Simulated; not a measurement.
# BiTeBr with and without relativity

```
CELL_PARAMETERS angstrom
4.34708 0.00000 0.00000
-2.17354 3.76468 0.00000
0.00000 0.00000 7.20663
ATOMIC_POSITIONS crystal
Bi 0.00000 0.00000 0.00510
Te 0.33333 0.66667 0.24669
Br 0.66667 0.33333 0.74821
```

The cell comes from a relaxation on PAW files under the same functional, begun from a database entry that needn't be the ground state.

All-electron LAPW under PBE, with a Γ-centred 7×7×4 k mesh, Fermi–Dirac smearing of 0.02 eV, no spin polarisation. The basis error target is 0.5 meV/atom. The same cell is solved at each level of relativity (Schrödinger's equation, the scalar-relativistic one, Dirac's), and each level may then relax the cell.

```
                   level  P at the cell (GPa)  gap (eV)  relaxed V (Å³/atom)
     scalar-relativistic                 0.01      1.35                39.31
        non-relativistic                    ?         ?                40.83
with spin–orbit coupling                 0.38      0.56                    –
```

(1) Give the missing entry: row "non-relativistic", column "P at the cell (GPa)".

(2) What belongs in the row "non-relativistic", column "gap (eV)"?

(3) Does scalar relativity shrink or swell this crystal?

(4) How do the Löwdin populations move when relativity is switched off?

Answers

(1) 1.74.

(2) 0.98.

(3) It shrinks it by 3.7 % in volume against the non-relativistic cell.

(4) Te 5s 1.89 → 1.86 electrons an atom. The projections hold only the shells that the free atoms fill, so charge of other character is partly counted to these shells and partly left out.

Timing: 5 timed runs behind this (inputs of 3 atoms) took 48 s to 4.1 min of wall time each (median 57 s), on 2 threads of AMD EPYC 7R43 (Zen 3). Launch command: `dft run input.yaml --threads 2 --pin off --max-ram 6144MiB --backend cpu --events-out ev --progress --plain --runs-dir out`. The hosts were shared, so the times are rough. The program was a development build.
